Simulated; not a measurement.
This HfBr5 structure is the end of a relaxation. The cell was found from a structure generator's guess, not taken from experiment.

Method: DFT PBE, scalar-relativistic, plane waves, PAW. Cutoff 420 eV, Γ-centred mesh, Gaussian smearing, no spin polarisation.

```cif
data_structure
_symmetry_space_group_name_H-M 'P 1'
_symmetry_Int_Tables_number 1
_cell_length_a 5.5511
_cell_length_b 5.5511
_cell_length_c 5.5511
_cell_angle_alpha 82.779
_cell_angle_beta 82.779
_cell_angle_gamma 82.779
_cell_volume 167.30
loop_
_atom_site_label
_atom_site_type_symbol
_atom_site_fract_x
_atom_site_fract_y
_atom_site_fract_z
_atom_site_occupancy
Hf1 Hf 0.50000 0.50000 0.50000 1
Br1 Br 0.50000 0.50000 0.00000 1
Br2 Br 0.00000 0.50000 0.50000 1
Br3 Br 0.50000 0.00000 0.50000 1
Br4 Br 0.10711 0.10711 0.10711 1
Br5 Br 0.89289 0.89289 0.89289 1
```

Formation energies are uncorrected and refer to the elements' standard structures at the same level. The references include crystalline Br.

(1) Find its symmetry and describe it.

(2) How far does it lie from the elements in energy?

(3) Is it a metal?

Answers

(1) R-3m (No. 166). Conventional cell: a = 7.340 Å, c = 10.756 Å. Hf has 6 Br at 2.78 Å; around Br on a site of symmetry 2/m lie 2 Hf at 2.78 Å; Br on a site of symmetry 3m is surrounded by 1 Br at 2.30 Å.

(2) −0.45 eV/atom.

(3) Yes, bands cross the Fermi level on the 6×6×6 mesh.

The last run used a 6×6×6 mesh for its 6-atom cell and Gaussian smearing of 0.10 eV. These runs have no spin–orbit coupling, which can matter for Hf. An odd number of electrons in the primitive cell allows no gap without spin; a larger cell or a magnetic state could open one. The reference form of Br is held partly by dispersion forces, which this level lacks. A structure relaxed within its symmetry needn't be a true minimum. Another cell of HfBr5 relaxed alike, in P-62m, lies 0.34 eV/atom lower, so this cell isn't the stable form at this level.

Wall time of the runs with 6 atoms in the input, where recorded: PBE single point, 9 s; PBE cell relaxation (4 runs), 79 s to 6.7 min each. They ran on one thread of Intel Xeon at 2.5 GHz (Skylake/Cascade Lake). Launch command: `dft run input.yaml --threads 1 --pin off --max-ram 2560MiB --backend cpu --events-out ev --progress --plain --runs-dir out`. Each time covers all that its run computed. The hosts were shared, and the program was a development build.
